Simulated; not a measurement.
Below is a relaxed structure of TaF5. The cell was found from a structure generator's guess, not taken from experiment.

Level of theory: DFT PBE, scalar-relativistic, plane waves, PAW. Cutoff 420 eV, Γ-centred mesh, Gaussian smearing, no spin polarisation.

```
CELL_PARAMETERS angstrom
5.81772 0.00000 0.00000
0.00000 5.81772 0.00000
0.00000 0.00000 4.12224
ATOMIC_POSITIONS crystal
Ta 0.00000 0.00000 0.00000
F 0.83944 0.27239 0.91262
F 0.16056 0.72761 0.91262
F 0.27239 0.16056 0.08738
F 0.72761 0.83944 0.08738
F 0.00000 0.00000 0.50000
```

Energies over the elements count from the elements' standard structures at the same level (F₂ as a molecule), with no fitted energy shifts.

Question: What space group does it have?

Answer: P-4 (No. 81). Conventional cell: a = 5.818 Å, c = 4.122 Å. Around Ta lie 4 F at 1.87 Å and 2 F at 2.06 Å; around F on a site of symmetry 1 lies 1 Ta at 1.87 Å; F on a site of symmetry -4 has 2 Ta at 2.06 Å.

Question: How far does it lie from the elements in energy?

Answer: −3.169 eV/atom. Whether it is stable depends on the other phases of the system, which aren't compared here.

Question: Is it a metal?

Answer: No, the gap on the 4×4×6 mesh is 5.85 eV.

The last run used a 4×4×6 mesh (in the run's order of axes) for its 6-atom cell and Gaussian smearing of 0.02 eV. Weakly bound directions are ill-defined at this level, which has no dispersion term. These runs have no spin–orbit coupling, which can matter for Ta. Kohn–Sham gaps at this level usually fall short of measured ones. A structure relaxed within its symmetry needn't be a true minimum.

Wall-clock times with 6 atoms in the input, where recorded: PBE single point, 2.2 s; PBE cell relaxation, 6.8 s. They ran on 4 threads of Intel Xeon Platinum 8259CL (Skylake/Cascade Lake). Launch command: `dft run input.yaml --threads 4 --pin off --max-ram 8192MiB --backend cpu --events-out ev --progress --plain --runs-dir out`. Each time covers all that its run computed. The hosts were shared, so the times are rough. The program was a development build.
